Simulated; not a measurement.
Trial structures of YHo: starts and ends

Level of theory: DFT PBE, scalar-relativistic, plane waves, PAW, and for the lanthanide a 4f-in-core norm-conserving potential. Settings: cutoff 690 eV, Γ-centred meshes spaced at most about 0.3 Å⁻¹, and about 0.25 Å⁻¹ or finer for metals (2π included), Gaussian smearing. No spin polarisation in the final relaxations.

Each guess was relaxed in cell and atoms at zero pressure, within the symmetry of its start. All energies are static (0 K, no zero-point motion). Coordination counts all near atoms (those within 1.25 times the shortest distance at each site; a plus sign parts nearer from farther groups).

```tsv
guess	made from	start group	V start (Å³/atom)	end group	V end (Å³/atom)	coordination at the end	gap on mesh (eV)	E over the lowest end (meV/atom)
1	PrTl type	Pm-3m	23.4	Pm-3m (caesium chloride)	32.1	Y 8+6, Ho 8+6	0	111
2	FePt type	P4/mmm	24.4	P4/mmm (CuAu (L1_0))	31.5	Y 12, Ho 12	0	0
3	HoSe type	Fm-3m	21.3	Fm-3m (rock salt)	34.1	Y 6, Ho 6	0	780
4	ZrH type	P4_2/mmc	25.6	?	?	?	?	?
```

Guess 4 as it starts:

```xyz
4
Lattice="4.0617 0.0000 0.0000 0.0000 4.0617 0.0000 0.0000 0.0000 6.1975" Properties=species:S:1:pos:R:3 pbc="T T T"
Y     0.0000    0.0000    4.6481
Y     0.0000    0.0000    1.5494
Ho    0.0000    2.0308    0.0000
Ho    2.0308    0.0000    3.0987
```

Problem. Predict the end of this guess and its energy over the lowest end.

Solution. It ends in space group P4_2/mmc (No. 131), with a = 3.345 Å, c = 11.804 Å, 33.0 Å³/atom and no gap. It lies 0.43 eV/atom over the lowest end, above guess 1 and below guess 3. Counting all near atoms, this end has Y 8, Ho 8 and the lowest (guess 2) has Y 12, Ho 12.

```
Y Ho
1.0
     3.34527    0.00000    0.00000
     0.00000    3.34527    0.00000
     0.00000    0.00000   11.80428
Y Ho
2 2
Direct
  0.00000 0.00000 0.75000
  0.00000 0.00000 0.25000
  0.00000 0.50000 0.00000
  0.50000 0.00000 0.50000
```

Formation energies are uncorrected and refer to the elements' standard structures at the same level.

Problem. Is the lowest end bound against the elements?

Solution. Too close to call: its formation energy is +0.03 eV/atom. The formation energy is too near zero to say whether this cell lies below the elements.

Cells relaxed within their symmetry can be saddle points. A lower structure may well exist outside this small set. Some types were kept out of the candidates beforehand, so the set may lack a known form.

The lanthanide is trivalent by construction, without f bands, f moments or other valences. The reference runs of the other elements, and any phases without the lanthanide, used 420 eV, which shifts energies against them by under 10 meV/atom. The lanthanide's reference is the lowest of its hcp, dhcp and fcc cells.

Run times: 4 of the runs behind this (PBE cell relaxation; inputs of 2 to 4 atoms) took 98 s to 6.7 min of wall time each, on one thread of Intel Xeon at 2.5 GHz (Skylake/Cascade Lake). Launch command: `dft run input.yaml --threads 1 --pin off --max-ram 2560MiB --backend cpu --events-out ev --progress --plain --runs-dir out`. The hosts were shared, so the times are rough. The program was a development build.
